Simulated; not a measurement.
All numbers below come from an electronic-structure code, DFT PBE, scalar-relativistic, plane waves, PAW. Cutoff 420 eV, Γ-centred meshes of about 0.25 Å⁻¹ or finer for metals and 0.3 Å⁻¹ for insulators (2π included), Gaussian smearing. No spin polarisation.

Relaxed structures of La2Ta2O, with energies over the first row. Coordination counts La or Ta atoms around O (for each partner element, those within 1.25 times its shortest distance or 1.15 times the sum of covalent radii, where it is the nearest in units of that sum or under 1.3; a slash parts the counts of unlike sites).

```json
{"#": "1", "form": "P4/nmm", "sites": "La 2c, 2c; Ta 2c, 2c; O 2a", "V (Å³/atom)": "25.8", "coordination": "O 4", "ΔE (meV/atom)": "0"}
{"#": "2", "form": "P-3m1", "sites": "La 2d, 2d, 2c; Ta 2c, 2d, 2d; O 2d, 1a", "V (Å³/atom)": "22.2", "coordination": "O 4/6", "ΔE (meV/atom)": "110"}
```

A further structure, relaxed alike:

```
CELL_PARAMETERS angstrom
3.53668 0.00000 0.00000
-1.76834 3.06285 0.00000
0.00000 0.00000 10.17456
ATOMIC_POSITIONS crystal
La 0.33333 0.66667 0.15394
La 0.66667 0.33333 0.84606
Ta 0.66667 0.33333 0.41359
Ta 0.33333 0.66667 0.58641
O 0.00000 0.00000 0.00000
```

Question: Place it among the others.

Answer: It is the highest, 258 meV/atom above row 1, with space group P-3m1 (No. 164) and 22.0 Å³/atom. Counting La or Ta atoms around O, this cell has O 6 and row 1 has O 4. La is surrounded by 3 O at 2.57 Å, 3 Ta at 3.34 Å and 9 La at 3.54–3.74 Å; around Ta lie 3 Ta at 2.69 Å, 3 La at 3.34 Å and 6 Ta at 3.54 Å; around O lie 6 La at 2.57 Å.

These runs have no spin–orbit coupling, which can matter for Ta. A magnetic state wasn't ruled out in cells without spin, among them P4/nmm. Trial moments fell under 0.15 μB along the way in P4/nmm and P-3m1; another start might hold them. With atoms moved at random, row 1 came back. Row 2 and the further cell had no clear such test and can be saddle points.

Wall-clock times, where recorded: PBE single point (6 runs, 5 to 15 atoms), 13 to 73 s each on one thread; PBE cell relaxation (3 runs, 5 to 15 atoms), 97 s to 4.9 min each on one thread; PBE phonon run, 23 min on 3 threads. They ran on Intel Xeon Platinum 8259CL (Skylake/Cascade Lake). Launch command of the longest: `dft run input.yaml --threads 3 --pin off --max-ram 7680MiB --backend cpu --events-out ev --progress --plain --runs-dir out`. Each time covers all that its run computed. The hosts were shared with other jobs. The program was a development build.
